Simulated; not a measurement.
Hg2TeO as one 4-atom ordering (P-4m2) on the zincblende lattice, relaxed with r2SCAN. The symmetry is P-4m2 (No. 115, tetragonal); a = 4.239 Å, c = 5.610 Å in the conventional setting, 25.20 Å³ an atom. O is surrounded by 4 Hg at 2.33 Å; Hg is surrounded by 2 O at 2.33 Å and 2 Te at 2.80 Å; Te is surrounded by 4 Hg at 2.80 Å.

The questions ask for values computed with an electronic-structure code on this geometry. The calculation is non-magnetic, and the structure need not be a phase that has been made.

(1) What gap does PBE give, and where are the band edges?

(2) How does the gap change from PBE to PBE+SOC (6×6×4)?

(3) How does the gap change from PBE to r2SCAN (6×6×4)?

Results:

(1) With PBE the bands overlap by 0.12 eV (counted from 1, band 31 peaks at X–R (0.70 of the way from X) and band 32 bottoms out at R–A (0.10 of the way from R)): no gap.

(2) PBE+SOC gives no gap: the lowest nominally empty band dips 0.18 eV below the top of the last filled one (its bottom at R–A (0.10 of the way from R), the top at Γ–Z (0.50 of the way from Γ)), so the cell is a metal or semimetal at this level.

(3) With r2SCAN the bands overlap by 0.02 eV (counted from 1, band 31 peaks at X–R (0.70 of the way from X) and band 32 bottoms out at Γ): no gap.

Only the levels marked +SOC include spin-orbit coupling.

Where an edge lies off the special points, it is a point of the mesh or the k point where a search put PBE's edge or least direct gap, reused for the other functionals, whose own edges may lie a little apart; PBE's own value is read along its path and can be a few hundredths of an eV high.

Time and hardware: 5 timed runs behind this (inputs of 4 atoms) took 14 to 88 s of wall time each (median 48 s), on 2 threads (processor not recorded). For example: PBE band structure, 14 s; r2SCAN single point, 17 s; PBE relaxation, 53 s; r2SCAN relaxation, 88 s. The times give a sense of scale, and aren't a controlled comparison. The program was a development build.
